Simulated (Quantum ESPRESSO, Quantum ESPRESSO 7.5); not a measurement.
# SrO, rock salt type, strained in the (001) plane, stepped through biaxial strain in the plane

What law, if any, do the results for SrO, rock salt type, strained in the (001) plane follow against biaxial strain in the plane?

Calculated with Quantum ESPRESSO 7.5; plane-wave DFT, PBE, GBRV ultrasoft pseudopotentials.

## 1. The starting structure

It takes space group Fm-3m (No. 225, cubic). Conventional cell: a = 5.200 Å, b = 5.200 Å, c = 5.200 Å, α = 90.00°, β = 90.00°, γ = 90.00°. Nearest to Sr lie 6 O at 2.60 Å. Nearest to O lie 6 Sr at 2.60 Å. Farther neighbours and most contacts between anions are not listed.

Structure file:

```cif
data_structure
_symmetry_space_group_name_H-M 'P 1'
_symmetry_Int_Tables_number 1
_cell_length_a 3.6770
_cell_length_b 3.6770
_cell_length_c 5.2000
_cell_angle_alpha 90.000
_cell_angle_beta 90.000
_cell_angle_gamma 90.000
_cell_volume 70.30
loop_
_atom_site_label
_atom_site_type_symbol
_atom_site_fract_x
_atom_site_fract_y
_atom_site_fract_z
_atom_site_occupancy
Sr1 Sr 0.00000 0.00000 0.00000 1
O2 O 0.50000 0.50000 0.00000 1
Sr3 Sr 0.50000 0.50000 0.50000 1
O4 O 0.00000 0.00000 0.50000 1
```

Set-up: The cubic cell is relaxed first; each member is held at its strain in the plane while the axis along [001] relaxes. pwcond (ikind = 0) gives the complex bands along [001] at three points across. Fixed occupations.

Members -2, -1, 0, 1 and 2 took the same steps and show in the table alone.

## 2. Variable-cell relaxation of the reference

The bulk crystal is relaxed in cell and atoms; the members are built on its lattice constants.

Input file ref.vc.in:

```
&control
  prefix = 'ref.vc'
  outdir = './out'
  pseudo_dir = './pseudo'
  nstep = 40
  forc_conv_thr = 0.001
  calculation = 'vc-relax'
/
&system
  ibrav = 0
  nat = 4
  ntyp = 2
  ecutwfc = 50
  ecutrho = 250
  occupations = 'fixed'
/
&electrons
  conv_thr = 1e-10
  mixing_beta = 0.6
  electron_maxstep = 120
/
&ions
/
&cell
  press_conv_thr = 0.2
/
ATOMIC_SPECIES
  Sr  87.6200  sr_pbe_v1.uspp.F.UPF
  O   15.9990  o_pbe_v1.2.uspp.F.UPF
CELL_PARAMETERS angstrom
  3.67695526217005 0.00000000000000 0.00000000000000
  0.00000000000000 3.67695526217005 0.00000000000000
  0.00000000000000 0.00000000000000 5.20000000000000
ATOMIC_POSITIONS crystal
  Sr  0.000000000000 0.000000000000 0.000000000000
  O   0.500000000000 0.500000000000 0.000000000000
  Sr  0.500000000000 0.500000000000 0.500000000000
  O   0.000000000000 0.000000000000 0.500000000000
K_POINTS automatic
  6 6 6 0 0 0
```

On the command line:

```bash
$ OMP_NUM_THREADS=1 mpirun -n 4 pw.x -nk 4 -in ref.vc.in > ref.vc.out
```

What it wrote:

```text
Program PWSCF v.7.5 starts
[citation notice left out]

     Parallel version (MPI & OpenMP), running on       4 processor cores
     Number of MPI processes:                 4
     Threads/MPI process:                     1

     MPI processes distributed on     1 nodes
[...]
Current dimensions of program PWSCF are:
     Max number of different atomic species (ntypx) = 10
     Max number of k-points (npk) =  40000
     Max angular momentum in pseudopotentials (lmaxx) =  4
     Found identity + ( -0.5000 -0.5000 -0.5000) symmetry
     This is a supercell, fractional translations are disabled
     Message from routine setup:
     using ibrav=0 with symmetry is DISCOURAGED, use correct ibrav instead

     K-points division:     npool     =       4
     Subspace diagonalization in iterative solution of the eigenvalue problem:
     a serial algorithm will be used

     G-vector sticks info
     --------------------
     sticks:   dense  smooth     PW     G-vecs:    dense   smooth      PW
     Sum         965     769    241                31709    22669    3785

     Using Slab Decomposition

     bravais-lattice index     =            0
     lattice parameter (alat)  =       6.9484  a.u.
     unit-cell volume          =     474.4349 (a.u.)^3
     number of atoms/cell      =            4
     number of atomic types    =            2
     number of electrons       =        32.00
     number of Kohn-Sham states=           16
     kinetic-energy cutoff     =      50.0000  Ry
     charge density cutoff     =     250.0000  Ry
     scf convergence threshold =      1.0E-10
     mixing beta               =       0.6000
     number of iterations used =            8  plain     mixing
     energy convergence thresh.=      1.0E-04
     force convergence thresh. =      1.0E-03
     press convergence thresh. =      2.0E-01
     Exchange-correlation= SLA  PW   PBE  PBE
                           (   1   4   3   4   0   0   0)
     nstep                     =           40

     celldm(1)=   6.948438  celldm(2)=   0.000000  celldm(3)=   0.000000
     celldm(4)=   0.000000  celldm(5)=   0.000000  celldm(6)=   0.000000

     crystal axes: (cart. coord. in units of alat)
               a(1) = (   1.000000   0.000000   0.000000 )
               a(2) = (   0.000000   1.000000   0.000000 )
               a(3) = (   0.000000   0.000000   1.414214 )

     reciprocal axes: (cart. coord. in units 2 pi/alat)
               b(1) = (  1.000000  0.000000  0.000000 )
               b(2) = (  0.000000  1.000000  0.000000 )
               b(3) = (  0.000000  0.000000  0.707107 )

     PseudoPot. # 1 for Sr read from file:
     ./pseudo/sr_pbe_v1.uspp.F.UPF
     Pseudo is Ultrasoft + core correction, Zval = 10.0
     Generated by new atomic code, or converted to UPF format
     Using radial grid of  883 points,  6 beta functions with:
                l(1) =   0
                l(2) =   0
                l(3) =   1
                l(4) =   1
                l(5) =   2
                l(6) =   2
     Q(r) pseudized with  6 coefficients,  rinner =    1.400   1.400   1.400
                                                       1.400   1.400

     PseudoPot. # 2 for O  read from file:
     ./pseudo/o_pbe_v1.2.uspp.F.UPF
     Pseudo is Ultrasoft + core correction, Zval =  6.0
     Generated by new atomic code, or converted to UPF format
     Using radial grid of  737 points,  5 beta functions with:
                l(1) =   0
                l(2) =   0
                l(3) =   1
                l(4) =   1
                l(5) =   2
     Q(r) pseudized with  8 coefficients,  rinner =    0.900   0.900   0.900
                                                       0.900   0.900

     atomic species   valence    mass     pseudopotential
     Sr               10.00    87.62000     Sr( 1.00)
     O                 6.00    15.99900     O ( 1.00)

     16 Sym. Ops., with inversion, found

   Cartesian axes

     site n.     atom                  positions (alat units)
         1        Sr     tau(   1) = (   0.0000000   0.0000000   0.0000000  )
         2        O      tau(   2) = (   0.5000000   0.5000000   0.0000000  )
         3        Sr     tau(   3) = (   0.5000000   0.5000000   0.7071068  )
         4        O      tau(   4) = (   0.0000000   0.0000000   0.7071068  )

     number of k points=    40
                       cart. coord. in units 2pi/alat
        k(    1) = (   0.0000000   0.0000000   0.0000000), wk =   0.0092593
        k(    2) = (   0.0000000   0.0000000   0.1178511), wk =   0.0185185
        k(    3) = (   0.0000000   0.0000000   0.2357023), wk =   0.0185185
        k(    4) = (   0.0000000   0.0000000  -0.3535534), wk =   0.0092593
        k(    5) = (   0.0000000   0.1666667   0.0000000), wk =   0.0370370
        k(    6) = (   0.0000000   0.1666667   0.1178511), wk =   0.0740741
        k(    7) = (   0.0000000   0.1666667   0.2357023), wk =   0.0740741
        k(    8) = (   0.0000000   0.1666667  -0.3535534), wk =   0.0370370
        k(    9) = (   0.0000000   0.3333333   0.0000000), wk =   0.0370370
        k(   10) = (   0.0000000   0.3333333   0.1178511), wk =   0.0740741
[...]
k(   40) = (  -0.5000000  -0.5000000  -0.3535534), wk =   0.0092593

     Dense  grid:    31709 G-vectors     FFT dimensions: (  36,  36,  50)

     Smooth grid:    22669 G-vectors     FFT dimensions: (  32,  32,  45)

     Estimated max dynamical RAM per process >      58.39 MB

     Estimated total dynamical RAM >     210.35 MB

     Check: negative core charge=   -0.000004

     Initial potential from superposition of free atoms

     starting charge      31.9327, renormalised to      32.0000

     negative rho (up, down):  1.233E-01 0.000E+00
     Starting wfcs are   34 randomized atomic wfcs

     total cpu time spent up to now is        0.9 secs

     per-process dynamical memory:    40.0 Mb

     Self-consistent Calculation

     iteration #  1     ecut=    50.00 Ry     beta= 0.60
     Davidson diagonalization with overlap
     ethr =  1.00E-02,  avg # of iterations =  1.0

     negative rho (up, down):  1.246E-01 0.000E+00

     total cpu time spent up to now is        1.3 secs

     total energy              =    -204.66003580 Ry
     estimated scf accuracy    <       1.59519754 Ry

     iteration #  2     ecut=    50.00 Ry     beta= 0.60
[...]
negative rho (up, down):  1.263E-01 0.000E+00

[...]
total energy              =    -204.90584935 Ry
     estimated scf accuracy    <       2.79330708 Ry

     iteration #  3     ecut=    50.00 Ry     beta= 0.60
[...]
number of electrons       =        32.00
     number of Kohn-Sham states=           16
     kinetic-energy cutoff     =      50.0000  Ry
     charge density cutoff     =     250.0000  Ry
     scf convergence threshold =      1.0E-12
     mixing beta               =       0.6000
     number of iterations used =            8  plain     mixing
     press convergence thresh. =      2.0E-01
     Exchange-correlation= SLA  PW   PBE  PBE
                           (   1   4   3   4   0   0   0)

     celldm(1)=   6.948438  celldm(2)=   0.000000  celldm(3)=   0.000000
     celldm(4)=   0.000000  celldm(5)=   0.000000  celldm(6)=   0.000000

     crystal axes: (cart. coord. in units of alat)
               a(1) = (   0.998891   0.000000   0.000000 )
               a(2) = (   0.000000   0.998891   0.000000 )
               a(3) = (   0.000000   0.000000   1.412643 )

     reciprocal axes: (cart. coord. in units 2 pi/alat)
               b(1) = (  1.001111  0.000000  0.000000 )
               b(2) = (  0.000000  1.001111  0.000000 )
               b(3) = (  0.000000  0.000000  0.707893 )

     PseudoPot. # 1 for Sr read from file:
     ./pseudo/sr_pbe_v1.uspp.F.UPF
     Pseudo is Ultrasoft + core correction, Zval = 10.0
     Generated by new atomic code, or converted to UPF format
     Using radial grid of  883 points,  6 beta functions with:
                l(1) =   0
                l(2) =   0
                l(3) =   1
                l(4) =   1
                l(5) =   2
                l(6) =   2
     Q(r) pseudized with  6 coefficients,  rinner =    1.400   1.400   1.400
                                                       1.400   1.400

     PseudoPot. # 2 for O  read from file:
     ./pseudo/o_pbe_v1.2.uspp.F.UPF
     Pseudo is Ultrasoft + core correction, Zval =  6.0
     Generated by new atomic code, or converted to UPF format
     Using radial grid of  737 points,  5 beta functions with:
                l(1) =   0
                l(2) =   0
                l(3) =   1
                l(4) =   1
                l(5) =   2
     Q(r) pseudized with  8 coefficients,  rinner =    0.900   0.900   0.900
                                                       0.900   0.900

     atomic species   valence    mass     pseudopotential
     Sr               10.00    87.62000     Sr( 1.00)
     O                 6.00    15.99900     O ( 1.00)

     16 Sym. Ops., with inversion, found

   Cartesian axes

     site n.     atom                  positions (alat units)
         1        Sr     tau(   1) = (   0.0000000   0.0000000   0.0000000  )
         2        O      tau(   2) = (   0.4994453   0.4994453   0.0000000  )
         3        Sr     tau(   3) = (   0.4994453   0.4994453   0.7063215  )
         4        O      tau(   4) = (   0.0000000   0.0000000   0.7063215  )

     number of k points=    40
                       cart. coord. in units 2pi/alat
        k(    1) = (   0.0000000   0.0000000   0.0000000), wk =   0.0092593
        k(    2) = (   0.0000000   0.0000000   0.1179822), wk =   0.0185185
        k(    3) = (   0.0000000   0.0000000   0.2359643), wk =   0.0185185
        k(    4) = (   0.0000000   0.0000000  -0.3539465), wk =   0.0092593
        k(    5) = (   0.0000000   0.1668518   0.0000000), wk =   0.0370370
        k(    6) = (   0.0000000   0.1668518   0.1179822), wk =   0.0740741
        k(    7) = (   0.0000000   0.1668518   0.2359643), wk =   0.0740741
        k(    8) = (   0.0000000   0.1668518  -0.3539465), wk =   0.0370370
        k(    9) = (   0.0000000   0.3337035   0.0000000), wk =   0.0370370
        k(   10) = (   0.0000000   0.3337035   0.1179822), wk =   0.0740741
[...]
k(   40) = (  -0.5005553  -0.5005553  -0.3539465), wk =   0.0092593

     Dense  grid:    31469 G-vectors     FFT dimensions: (  36,  36,  50)

     Smooth grid:    22589 G-vectors     FFT dimensions: (  32,  32,  45)

     Estimated max dynamical RAM per process >      58.55 MB

     Estimated total dynamical RAM >     211.15 MB

     Check: negative core charge=   -0.000004

     Initial potential from superposition of free atoms

     starting charge      31.9327, renormalised to      32.0000

     negative rho (up, down):  1.233E-01 0.000E+00
     Starting wfcs are   34 randomized atomic wfcs

     total cpu time spent up to now is       21.5 secs

     per-process dynamical memory:    61.6 Mb

     Self-consistent Calculation

     iteration #  1     ecut=    50.00 Ry     beta= 0.60
     Davidson diagonalization with overlap
     ethr =  1.00E-06,  avg # of iterations =  5.7

     negative rho (up, down):  1.243E-01 0.000E+00

     total cpu time spent up to now is       22.4 secs

     total energy              =    -204.69017550 Ry
     estimated scf accuracy    <       1.55729495 Ry

[...]
iteration # 19     ecut=    50.00 Ry     beta= 0.60
[...]
negative rho (up, down):  1.288E-01 0.000E+00

[...]
End of self-consistent calculation

          k = 0.0000 0.0000 0.0000 (  2839 PWs)   bands (ev):

   -24.6989 -24.5428  -7.2610  -7.2400  -7.2218  -6.7010  -6.7010  -6.3676
    -6.3676  -6.3676   7.2649   7.6240   7.6240   7.7218   7.7218   7.7218

          k = 0.0000 0.0000 0.1180 (  2814 PWs)   bands (ev):

   -24.6883 -24.5531  -7.6860  -7.4928  -6.6791  -6.6791  -6.6713  -6.3904
    -6.3904  -6.1350   7.0520   7.3319   7.6102   7.6102   7.6883   7.6883

          k = 0.0000 0.0000 0.2360 (  2810 PWs)   bands (ev):

   -24.6595 -24.5814  -7.9523  -7.8193  -6.6189  -6.6189  -6.4522  -6.4522
    -6.1475  -5.8494   6.6363   6.7060   7.5845   7.5845   7.6226   7.6226

          k = 0.0000 0.0000-0.3539 (  2774 PWs)   bands (ev):

   -24.6203 -24.6203  -7.9942  -7.9942  -6.5360  -6.5360  -6.5360  -6.5360
    -5.8342  -5.8342   6.4363   6.4363   7.5815   7.5815   7.5815   7.5815

          k = 0.0000 0.1669 0.0000 (  2815 PWs)   bands (ev):

   -24.6784 -24.5428  -7.7155  -7.6712  -7.1721  -6.6579  -6.4142  -6.3673
    -6.2122  -5.9938   7.1758   7.1836   7.2479   7.3957   7.4497   7.6496

          k = 0.0000 0.1669 0.1180 (  2813 PWs)   bands (ev):

   -24.6691 -24.5517  -7.9363  -7.8234  -6.9290  -6.6386  -6.3869  -6.3869
    -6.1164  -5.8804   6.9642   7.0234   7.2288   7.3781   7.4196   7.4196

[...]
highest occupied level (ev):     7.7218

!    total energy              =    -205.40153140 Ry
     estimated scf accuracy    <          1.8E-14 Ry

     The total energy is the sum of the following terms:
     one-electron contribution =     -34.51847808 Ry
     hartree contribution      =      34.25367470 Ry
     xc contribution           =     -51.44184398 Ry
     ewald contribution        =    -153.69488403 Ry

     convergence has been achieved in  19 iterations

     negative rho (up, down):  1.288E-01 0.000E+00

     Forces acting on atoms (cartesian axes, Ry/au):

     atom    1 type  1   force =     0.00000000    0.00000000    0.00000000
     atom    2 type  2   force =     0.00000000    0.00000000    0.00000000
     atom    3 type  1   force =     0.00000000    0.00000000    0.00000000
     atom    4 type  2   force =     0.00000000    0.00000000    0.00000000

     Total force =     0.000000     Total SCF correction =     0.000000

     Computing stress (Cartesian axis) and pressure

     negative rho (up, down):  1.288E-01 0.000E+00
          total   stress  (Ry/bohr**3)                   (kbar)     P=       -0.01
  -0.00000006   0.00000000   0.00000000           -0.01        0.00        0.00
   0.00000000  -0.00000006   0.00000000            0.00       -0.01        0.00
   0.00000000   0.00000000  -0.00000007            0.00        0.00       -0.01

[...]
=------------------------------------------------------------------------------=
   JOB DONE.
=------------------------------------------------------------------------------=
```

Elapsed: 33 s, on 4 MPI ranks of Arm Neoverse V2, shared host; peak memory 0.38 GiB; 2.2 min of CPU time.

The steps of the relaxation:

```
step  energy less that of the first step (eV)  largest force (eV/Å)  volume (Å³)
   1                                   0.0000                0.0000        70.30
   2                                  -0.0001                0.0000        70.20
   3                                  -0.0002                0.0000        70.07
   4                                   0.0000                0.0000        70.07
```

```
conventional cell, symmetrised  before  after  change
                         a (Å)   5.200  5.194  -0.1 %
                         b (Å)   5.200  5.194  -0.1 %
                         c (Å)   5.200  5.194  -0.1 %
              volume (Å³/atom)   17.58  17.52  -0.3 %
```

Final coordinates:

```cif
data_structure
_symmetry_space_group_name_H-M 'P 1'
_symmetry_Int_Tables_number 1
_cell_length_a 3.6729
_cell_length_b 3.6729
_cell_length_c 5.1942
_cell_angle_alpha 90.000
_cell_angle_beta 90.000
_cell_angle_gamma 90.000
_cell_volume 70.07
loop_
_atom_site_label
_atom_site_type_symbol
_atom_site_fract_x
_atom_site_fract_y
_atom_site_fract_z
_atom_site_occupancy
Sr1 Sr 0.00000 0.00000 0.00000 1
O2 O 0.50000 0.50000 0.00000 1
Sr3 Sr 0.50000 0.50000 0.50000 1
O4 O 0.00000 0.00000 0.50000 1
```

 The last row is no step: it is a fresh SCF in the final cell with a new plane-wave basis, +0 meV from the row before.

Numbers from this step:

```
free energy                    : -2794.6302 eV
valence top, on the run's zero : 7.722 eV
```

(Part 1 of 6 ends here.)

[Logs are printed without paths, hosts, clocks, repeated set-up lines and the standing remarks that a program may print on its own settings, such as how far it seeks lower states.]

[Hosts, paths, dates, database ids (printed as entryN), source tags and the programs' standing remarks are cut or masked in the printed files.]

[Maps of the electrostatic potential energy from the unnamed code leave out the sawtooth potential of an applied field or a dipole correction, so their vacuum need not be flat; planar profiles and work functions include it.]
